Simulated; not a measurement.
Start of a relaxation of Zn3CdO:

```
Zn Cd O
1.0
     2.92902    1.69107    2.48977
    -2.92902    1.69107    2.48977
     0.00000   -3.38214    2.48977
Zn Cd O
3 1 1
Direct
  0.43253 0.90734 0.90734
  0.90734 0.90734 0.43253
  0.90734 0.43253 0.90734
  0.95076 0.95076 0.95076
  0.52920 0.52920 0.52920
```

These are results of an electronic-structure code, DFT PBE, scalar-relativistic, plane waves, PAW, not measurements. Cutoff 420 eV, Gaussian smearing, Γ-centred meshes. Cell and atoms relax first on a coarse mesh and then on a finer one. In between, the cell is made exact in the group found at 0.06 Å. In metals the finer mesh still leaves noise of several meV/atom or more. The steps can't lower the symmetry of their start. No spin polarisation in the relaxation; trial moments died out in a coarse test.

A guess keeps its type if space group and coordination stay and the shape of the cell changes little (axis ratios within about 15 %, angles within 6°); the volume may change.

Problem. Does this structure survive the relaxation?

Solution. It doesn't keep its type. The symmetry stays R3m (No. 160). The volume per atom grows by 9.9 %, from 14.8 to 16.3 Å³. The shortest distance goes from 2.03 Å (Zn–Cd) to 1.97 Å (Zn–O). The ratio c/a of the conventional cell changes by a factor of 1.07. Counting neighbours within 15 % of an atom's shortest distance, the start has Cd 6, O 3, Zn 3 and the end Cd 1, O 3, Zn 1. In detail, at the end Zn is surrounded by 1 O at 1.97 Å and 2 Zn at 2.57 Å; Cd has 1 O at 2.41 Å; O is surrounded by 3 Zn at 1.97 Å and 1 Cd at 2.41 Å.

```cif
data_structure
_symmetry_space_group_name_H-M 'P 1'
_symmetry_Int_Tables_number 1
_cell_length_a 4.3441
_cell_length_b 4.3441
_cell_length_c 4.3441
_cell_angle_alpha 85.603
_cell_angle_beta 85.603
_cell_angle_gamma 85.603
_cell_volume 81.29
loop_
_atom_site_label
_atom_site_type_symbol
_atom_site_fract_x
_atom_site_fract_y
_atom_site_fract_z
_atom_site_occupancy
Zn1 Zn 0.24939 0.81334 0.81334 1
Zn2 Zn 0.81334 0.81334 0.24939 1
Zn3 Zn 0.81334 0.24939 0.81334 1
Cd1 Cd 0.27652 0.27652 0.27652 1
O1 O 0.57458 0.57458 0.57458 1
```

The last run used a 12×12×12 mesh for its 5-atom cell and Gaussian smearing of 0.10 eV. Symmetry constrained the relaxation, so the result can be a saddle point.

Wall time of the runs with 5 atoms in the input, where recorded: PBE single point (3 runs), 9.3 to 34 s each; PBE cell relaxation (2 runs), 5.5 to 6.7 min each. They ran on one thread of Intel Xeon at 2.7 GHz. Launch command: `dft run input.yaml --threads 1 --pin off --max-ram 2560MiB --backend cpu --events-out ev --progress --plain --runs-dir out`. The times give a sense of scale, and aren't a controlled comparison. The hosts were shared with other jobs. The program was a development build.
